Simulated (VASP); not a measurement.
# Settings for BaZrO₃: optical spectrum of independent particles

BaZrO₃, Pm-3m (no. 221), 5 atoms in the cell. PBE, independent-particle dielectric function; PAW potentials Ba_sv, Zr_sv, O (PBE set). VASP 6.6.1.

Wanted: ε at zero frequency, electronic within 1 %; spectrum (imaginary part of ε) within 10 %.

POSCAR:
```
BaZrO3
1.0
    4.1913400000      0.0000000000      0.0000000000
    0.0000000000      4.1913400000      0.0000000000
    0.0000000000      0.0000000000      4.1913400000
Ba Zr O
1 1 3
Direct
    0.0000000000      0.0000000000      0.0000000000
    0.5000000000      0.5000000000      0.5000000000
    0.5000000000      0.5000000000      0.0000000000
    0.5000000000      0.0000000000      0.5000000000
    0.0000000000      0.5000000000      0.5000000000
```

The series start from Bands in all (NBANDS): 40; Plane-wave cutoff (eV): 450; Energy points: 2000; k mesh: 6 × 6 × 6; Precision mode: Accurate; Electronic algorithm: Normal. Each series keeps the choices made before it, and each single choice may use up half of a tolerance. Times cover all steps of a run.

## Bands in all (NBANDS)

| Bands in all (NBANDS) | ε at zero frequency, electronic | Spectrum (imaginary part of ε), largest deviation against the largest value |
|---|---|---|
| 26 | 3.578 | 56 % |
| 32 | 4.587 | 15 % |
| 40 | 4.841 | 1.5 % |
| 52 | 4.928 | 0.82 % |
| 68 | 4.964 | 0.77 % |
| 100 (reference) | 4.984 | 0 % |

Chosen: 68, the loosest value from which every tighter one stays within half of the tolerance.

## Plane-wave cutoff (eV)

| Plane-wave cutoff (eV) | ε at zero frequency, electronic | Spectrum (imaginary part of ε), largest deviation against the largest value |
|---|---|---|
| 240 | 4.856 | 25 % |
| 300 | 4.905 | 13 % |
| 360 | 4.936 | 5.8 % |
| 450 | 4.964 | 1.1 % |
| 540 (reference) | 4.968 | 0 % |

Chosen: 450.

## Energy points

| Energy points | ε at zero frequency, electronic | Spectrum (imaginary part of ε), largest deviation against the largest value | Time (s) |
|---|---|---|---|
| default | 4.964 | 35 % | 14 |
| 2000 | 4.964 | 0.18 % | 16 |
| 4000 (reference) | 4.964 | 0 % | 15 |

Chosen: 2000.

## k mesh

| k mesh | ε at zero frequency, electronic | Spectrum (imaginary part of ε), largest deviation against the largest value |
|---|---|---|
| 3 × 3 × 3 | 5.333 | 112 % |
| 4 × 4 × 4 | 5.064 | 68 % |
| 5 × 5 × 5 | 4.986 | 44 % |
| 6 × 6 × 6 | 4.964 | 29 % |
| 8 × 8 × 8 | 4.957 | 15 % |
| 10 × 10 × 10 | 4.956 | 9.3 % |
| 13 × 13 × 13 | 4.956 | 5.2 % |
| 15 × 15 × 15 (reference) | 4.956 | 0 % |

Chosen: 15 × 15 × 15; the next looser run is off by more than half of the tolerance, so convergence isn't shown beyond this value.

## Precision mode

| Precision mode | ε at zero frequency, electronic | Spectrum (imaginary part of ε), largest deviation against the largest value |
|---|---|---|
| Accurate | 4.956 | 0 % |
| Normal | 4.956 | 0.013 % |
| Single | 4.956 | 0.026 % |

Chosen: Normal; it ran faster than the first row here, though the host's load varied.

## Electronic algorithm

| Electronic algorithm | ε at zero frequency, electronic | Spectrum (imaginary part of ε), largest deviation against the largest value |
|---|---|---|
| Normal | 4.956 | 0 % |
| Fast | 4.956 | 0.1 % |
| Exact | 4.956 | 0.078 % |

Chosen: Normal.

## All choices together

| Input | ε at zero frequency, electronic | Spectrum (imaginary part of ε), largest deviation against the largest value |
|---|---|---|
| bands, energy points, smearing and complex shift left to the defaults, ground-state mesh (naive) | 2.936 | 73 % |
| chosen settings | 4.956 | 0.46 % |
| reference settings throughout | 4.979 | 0 % |

The chosen settings stay within the tolerance of the reference run, but the reference itself isn't shown to be converged in: k mesh.

## The input

INCAR.step1:
```
PREC     = Normal         # precision mode
ENCUT    = 450            # plane-wave cutoff, eV
ISMEAR   = 0              # smearing method
SIGMA    = 0.02           # smearing width, eV
EDIFF    = 1E-7           # SCF threshold, eV
LASPH    = T              # aspherical terms in the spheres
KPAR     = 4            
LWAVE    = F              # write WAVECAR
LCHARG   = T              # write CHGCAR
GGA      = PE             # functional
```

INCAR.step2:
```
PREC     = Normal         # precision mode
ENCUT    = 450            # plane-wave cutoff, eV
ISMEAR   = 0              # smearing method
SIGMA    = 0.05           # smearing width, eV
EDIFF    = 1E-6           # SCF threshold, eV
LASPH    = T              # aspherical terms in the spheres
KPAR     = 4            
LWAVE    = F              # write WAVECAR
LCHARG   = F              # write CHGCAR
ICHARG   = 11             # starting density
LOPTICS  = T              # frequency-dependent dielectric function
NBANDS   = 68             # bands
NEDOS    = 2000           # points of the DOS
CSHIFT   = 0.1          
ALGO     = Normal         # electronic algorithm
GGA      = PE             # functional
```

KPOINTS.step1:
```
k-points
0
Gamma
  6 6 6
```

KPOINTS.step2:
```
Automatic mesh
0
Gamma
  15 15 15
  0 0 0
```

Commands (each step's output is kept before the next begins):
```
cat potpaw_PBE.64/Ba_sv/POTCAR potpaw_PBE.64/Zr_sv/POTCAR potpaw_PBE.64/O/POTCAR > POTCAR
cp INCAR.step1 INCAR
cp KPOINTS.step1 KPOINTS
mpirun -np 4 vasp_std > vasp.out
cp INCAR.step2 INCAR
cp KPOINTS.step2 KPOINTS
mpirun -np 4 vasp_std > vasp.out
```

Limits: Spin-orbit coupling is left out, which can matter with atoms this heavy; the pull between electron and hole is left out; the onset follows the functional's gap, which semilocal functionals usually make too small; spectra are compared up to 20 eV.

The chosen input took VASP 6.6.1 23 s on 4 cores (Intel Xeon Platinum 8559C (Emerald Rapids)), a shared host.

## An input that fails: one empty band

It runs to its end, but against the unchanged starting input it is off by 64 % in the ε at zero frequency, electronic, 80 % in the spectrum (imaginary part of ε).

Changes against the starting input:
```
(step 2)
- NBANDS = 40
+ NBANDS = 21
```
